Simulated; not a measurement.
The calculation used an electronic-structure code, DFT PBE, scalar-relativistic, plane waves, PAW. Cutoff 420 eV, Γ-centred meshes of about 0.25 Å⁻¹ or finer for metals and 0.3 Å⁻¹ for insulators (2π included), Gaussian smearing. Collinear spin where magnetic atoms keep a moment.

These are static total energies at zero pressure.

Two relaxed structures of PdRhF3:

1. (ferromagnetic moments up to 0.5 μB)

```
CELL_PARAMETERS angstrom
3.85596 0.00000 0.00000
0.00000 3.85596 0.00000
0.00000 0.00000 5.26772
ATOMIC_POSITIONS crystal
Pd 0.00000 0.00000 0.50000
Rh 0.00000 0.00000 0.00000
F 0.50000 0.50000 0.50000
F 0.00000 0.50000 0.00000
F 0.50000 0.00000 0.00000
```

2. (ferromagnetic moments up to 0.6 μB)

```
CELL_PARAMETERS angstrom
4.15607 0.00000 0.00000
0.00000 4.15607 0.00000
0.00000 0.00000 4.15607
ATOMIC_POSITIONS crystal
Pd 0.00000 0.00000 0.00000
Rh 0.50000 0.50000 0.50000
F 0.00000 0.50000 0.50000
F 0.50000 0.00000 0.50000
F 0.50000 0.50000 0.00000
```

**Question.** Which form is favoured at zero pressure, and by what margin per atom?

**Answer.** Cell 1 is lower, by 34 meV/atom. Cell 1 has space group P4/mmm (No. 123), 15.7 Å³/atom and no gap on its mesh; cell 2 has the cubic perovskite type, space group Pm-3m (No. 221), 14.4 Å³/atom and no gap. Counting F atoms around Pd and Rh (those within 1.25 times the shortest such distance or 1.15 times the sum of covalent radii; a plus sign parts nearer from farther groups; the shortest distance is added where it is long for a bond), cell 1 has Pd 4+8 from 2.7 Å, Rh 4 and cell 2 has Pd 12 from 2.9 Å, Rh 6. The lower one is the more open, so pressure narrows the difference. In cell 1, Pd has 2 Rh at 2.63 Å and 4 F at 2.73 Å; Rh is surrounded by 4 F at 1.93 Å and 2 Pd at 2.63 Å; around F on a site of symmetry 4/mmm lie 4 Pd at 2.73 Å; 1 more site not described. In cell 2, around Pd lie 12 F at 2.94 Å (long contacts); Rh has 6 F at 2.08 Å; F is surrounded by 2 Rh at 2.08 Å, 4 Pd at 2.94 Å and 8 F at 2.94 Å. Both come from trial cells of a structure search, whose lowest cell (P6/mmm, 14.1 Å³/atom) lies 135 meV/atom below the lower of the two.

Another magnetic order may lie lower. Cells relaxed within their symmetry can be saddle points. Some types were kept out of the candidates beforehand, so the set may lack a known form.

Timing: 3 of the runs behind this (PBE cell relaxation; inputs of 5 to 10 atoms) took 48 s to 14 min of wall time each, on one thread of Arm Neoverse V1. Launch command: `dft run input.yaml --threads 1 --pin off --max-ram 2560MiB --backend cpu --events-out ev --progress --plain --runs-dir out`. The hosts were shared with other jobs. The program was a development build.
